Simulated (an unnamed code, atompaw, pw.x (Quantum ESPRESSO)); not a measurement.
# Equation-of-state test of one PAW (atompaw) potential (Ga)

* Element: Ga (Z = 31)
* Generator: atompaw 4.2.0.5
* Type: PAW
* Functional: PBE
* Relativity: scalar-relativistic
* Frozen core: [Ar] 3d10
* Valence charge: 3
* Reference configuration: 4s2 4p1
* Partial waves: 4s (bound): rc 2.50 bohr; 4s channel at 0.65 Ry: rc 1.95 bohr; 4p (bound): rc 2.50 bohr; 4p channel at 4.45 Ry: rc 2.50 bohr; 4d channel at -0.2 Ry: rc 2.50 bohr; 4d channel at 2.25 Ry: rc 2.15 bohr
* Local potential: troulliermartins scheme with l = 3 at 0 Ry, radius 1.95 bohr
* Core correction: smooth core density matched at 1.80 bohr
* Augmentation charge: sinc compensation charge, radius 1.90 bohr; PAW radius 2.50 bohr; waves and projectors: custom polynom2 7 10 vanderbiltortho

Crystal test: bcc Ga in pw.x 7.5, no spin, 14³ k-points, Fermi–Dirac smearing 0.01 Ry, cutoffs 40/400 Ry. The lattice is a test structure that the element need not adopt, and mesh and smearing are coarse.

pw.x input:

```
&control
  calculation='scf', prefix='x', pseudo_dir='./', outdir='./tmp', tstress=.true., disk_io='none'
/
&system
  ibrav=0, nat=1, ntyp=1, ecutwfc=40, ecutrho=400, nbnd=8,
  occupations='smearing', smearing='fd', degauss=0.01
/
&electrons
  conv_thr=1e-09, mixing_beta=0.4, electron_maxstep=70
/
ATOMIC_SPECIES
Ga 1.0 Ga.UPF
CELL_PARAMETERS angstrom
  -1.69337095 1.69337095 1.69337095
  1.69337095 -1.69337095 1.69337095
  1.69337095 1.69337095 -1.69337095
ATOMIC_POSITIONS crystal
Ga 0.0000 0.0000 0.0000
K_POINTS automatic
14 14 14 0 0 0
```

```bash
pw.x < Ga.scf.in > Ga.scf.out
```

Problem. How does the run end?

Solution. It converges; the pressure is -8.25 GPa against -0.57 GPa from all-electron LAPW. This is a poor potential for the solid. The pseudo pressure rises with volume over part of the range, a mechanical instability. Note: ghost states, extra bound levels that the all-electron valence spectrum of the same l lacks: s at -16.3 eV, d at -9.3 eV. A true bound ghost makes a file unfit for plane-wave use. The log shows:

```
     unit-cell volume          =     131.0729 (a.u.)^3
     number of electrons       =         3.00
     number of Kohn-Sham states=            8
     kinetic-energy cutoff     =      40.0000  Ry
     charge density cutoff     =     400.0000  Ry
     scf convergence threshold =      1.0E-09
     Exchange-correlation= SLA PW PBX PBC
     number of k points=   104  Fermi-Dirac smearing, width (Ry)=  0.0100
     iteration #  1     ecut=    40.00 Ry     beta= 0.40
     total energy              =    -154.50074353 Ry
     estimated scf accuracy    <       1.43097532 Ry
     iteration #  2     ecut=    40.00 Ry     beta= 0.40
     total energy              =    -154.36104917 Ry
     estimated scf accuracy    <       0.53694540 Ry
     iteration #  3     ecut=    40.00 Ry     beta= 0.40
     total energy              =    -154.35947726 Ry
     estimated scf accuracy    <       0.09135989 Ry
     iteration #  4     ecut=    40.00 Ry     beta= 0.40
     total energy              =    -154.37873467 Ry
     estimated scf accuracy    <       0.07301379 Ry
     [... 16 iterations left out ...]
     iteration # 21     ecut=    40.00 Ry     beta= 0.40
     total energy              =    -154.39350814 Ry
     estimated scf accuracy    <       0.00000001 Ry
     iteration # 22     ecut=    40.00 Ry     beta= 0.40
     total energy              =    -154.39350814 Ry
     estimated scf accuracy    <          3.2E-09 Ry
     iteration # 23     ecut=    40.00 Ry     beta= 0.40
     total energy              =    -154.39350814 Ry
     estimated scf accuracy    <          3.0E-09 Ry
     iteration # 24     ecut=    40.00 Ry     beta= 0.40
     the Fermi energy is     1.1443 ev
!    total energy              =    -154.39350814 Ry
     estimated scf accuracy    <          1.5E-11 Ry
     smearing contrib. (-TS)   =      -0.00850266 Ry
     convergence has been achieved in  24 iterations
          total   stress  (Ry/bohr**3)                   (kbar)     P=      -82.47
     Message from routine punch:
     Nothing written, as per user request (disk_io='none')
```

Cost: one of the runs behind this, made with atompaw, took 8 s of wall time on one thread (processor not recorded). The command was `atompaw < Ga.input > Ga.log`.
